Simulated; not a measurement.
# BaAl4: the cost of one run

Method: DFT PBE, scalar-relativistic, plane waves, PAW.

1 further run of the same task is left out (it didn't finish).

## 1. The structure to begin with

The structure is tetragonal, space group I4/mmm (No. 139). The conventional cell has a = 4.563 Å, b = 4.563 Å, c = 11.355 Å, α = 90.00°, β = 90.00°, γ = 90.00°. Ba (site symmetry 4/mmm) has 16 Al at 3.50 to 3.64 Å as nearest neighbours. Al (site symmetry -4m2) has 4 Al at 2.72 Å as nearest neighbours. Al (site symmetry 4mm) is surrounded by 5 Al at 2.72 Å.

Structure file:

```xyz
5
Lattice="-2.2816 2.2816 5.6775 2.2816 -2.2816 5.6775 2.2816 2.2816 -5.6775" Properties=species:S:1:pos:R:3 pbc="T T T"
Ba    0.0000    0.0000    0.0000
Al    2.2816    0.0000    2.8388
Al    0.0000    2.2816    2.8388
Al    0.0000    0.0000    4.3156
Al    0.0000    0.0000    7.0395
```

This is candidate A: structure listed in a database for this formula (I4/mmm, No. 139).

(A quick probe on a coarse mesh, which set the mesh and smearing, is not shown.)

## 3. Relaxing cell and atoms (candidate A)

Contents of input.yaml:

```yaml
crystal:
  lattice:
    - [-2.2816441538, 2.2816441538, 5.6775412983]
    - [2.2816441538, -2.2816441538, 5.6775412983]
    - [2.2816441538, 2.2816441538, -5.6775412983]
  atoms:
    - { symbol: Ba, position: [0.0, 0.0, 0.0] }
    - { symbol: Al, position: [0.25, 0.75, 0.5] }
    - { symbol: Al, position: [0.75, 0.25, 0.5] }
    - { symbol: Al, position: [0.38006012, 0.38006012, 0.0] }
    - { symbol: Al, position: [0.61993988, 0.61993988, 0.0] }
basis:
  ecutwfc: 420
kpoints:
  mp_grid: { grid: [12, 12, 12] }
hamiltonian:
  xc: pbe
scf:
  occupations: { method: gaussian, width: 0.1 }
output:
  forces: true
  stress: true
  eigenvalues: true
relax:
  adjacent_minimum: "off"
  f_tol: 0.01
  max_steps: 80
  cell: { stress_tol: 0.05 }
```

On the command line:

```
dft run input.yaml --threads 1 --pin off --max-ram 2560MiB --backend cpu --events-out ev --progress --plain --runs-dir out
```

Q: Estimate wall time and peak memory on 1 thread of Intel Xeon Platinum 8259CL at 2.50GHz (Skylake/Cascade Lake), shared host.

About 93 s, with a peak of 0.64 GiB.
